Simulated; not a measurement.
A calculation with the unnamed code. Plane-wave DFT: an element X is put into a periodic supercell of the crystal below and the atoms relax. X is one of the candidates, and is told by the neutral defect's formation energy over the elements (uncorrected), its moments where the run had spin, and its relaxed neighbours, eight at most.

```
cell
1.0
    -2.0599    2.0599    4.8445
     2.0599   -2.0599    4.8445
     2.0599    2.0599   -4.8445
La Ni Si
1 2 2
Direct
  0.0000 0.0000 0.0000
  0.7500 0.2500 0.5000
  0.2500 0.7500 0.5000
  0.3671 0.3671 0.0000
  0.6329 0.6329 0.0000
```

host atoms in supercell: 20
functional: PBE
wave cutoff: 420 eV
k mesh: 4, 4, 2
k shift: 0.5, 0.5, 0.5 mesh steps
gaussian smearing: 0.05 eV
start displacement: 0.05 angstrom
electrons started on: no chosen atoms
candidate elements: S, Ca, Ti, Fe, Se, In
found formation energy: 4.106 eV
found moment change of cell: 2.15 muB
found absolute moment of cell: 3.86 muB
found largest move from host sites: 0.837 angstrom
found added atom moment: 2.82 muB

| supercell vector | supercell times a (host cell vectors) | supercell times b (host cell vectors) | supercell times c (host cell vectors) |
| --- | --- | --- | --- |
| A | -1 | 1 | 0 |
| B | 1 | 1 | 2 |
| C | 1 | 1 | 0 |

```csv
change element,change kind,change place a (host cell vectors),change place b (host cell vectors),change place c (host cell vectors)
X,on La,1,1,1
```

| found neighbour element | found neighbour distance (angstrom) |
| --- | --- |
| Si | 2.66 |
| Si | 2.66 |
| Si | 2.677 |
| Ni | 2.678 |
| Ni | 2.678 |
| Si | 2.678 |
| Ni | 3.192 |
| Ni | 3.192 |

Q: Which element is X?

A: Fe.

Caveats: a metal with Cr, Mn, Fe, Co or Ni was run without spin, and may be magnetic; one random start near the defect, so other minima are possible; the supercell is small.

Wall times: PBE single point (20 atoms), 2.3 s; PBE cell relaxation (2 runs, 5 atoms), 9.8 to 14 s each; PBE relaxation (20 atoms), 7.5 min. They ran on 8 threads of Arm Neoverse V2. Launch command: `dft run input.yaml --threads 8 --pin off --max-ram 14336MiB --backend cpu --events-out ev --progress --plain --runs-dir out`. This isn't a like-for-like benchmark. The machines were shared with other jobs. The program was a development build.
